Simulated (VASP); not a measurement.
Crystal: CeN.

```
Ce N
1.0
     0.00000    2.50550    2.50550
     2.50550    0.00000    2.50550
     2.50550    2.50550    0.00000
Ce N
1 1
Cartesian
  2.5055 2.5055 2.5055
  0.0000 0.0000 0.0000
```

The cell was built by a generator and isn't the measured one.

Base run:

```yaml
Program: VASP 6.6.1
Functional: LDA
Potentials_or_basis: VASP PAW LDA potentials, release 64 (Ce, N)
Cutoff: 520 eV
k_mesh: 7 × 7 × 7
Occupations: gaussian, width 0.05 eV
Spin: collinear spin, ferromagnetic start
Starting_moments: "[1.0, 0.0] μB"
Fixed_moment: 0 μB
Hubbard_terms: Ce f U = 5 eV
```

Its results: pressure -3.8 GPa.

The run is repeated on the same cell with these changes: fixed moment from 0 μB to 4 μB; hubbard terms from Ce f U = 5 eV to Ce f U = 4 eV. What comes out?

Pressure 11.6 GPa; site moments Ce +2.03; N +0.91 μB.

Caveats: the magnetic or orbital state may not be the lowest; the total moment is fixed, so each spin has its own Fermi level; the moment is held away from its start (some runs).

Two timed runs behind this (LDA+U single point; inputs of 2 atoms) needed 48 s of wall time each, on one MPI rank of Intel Xeon Platinum 8559C (Emerald Rapids). Launch command: `mpirun -np 1 vasp_std > vasp.out`. The hosts were shared with other jobs, which can slow a run.
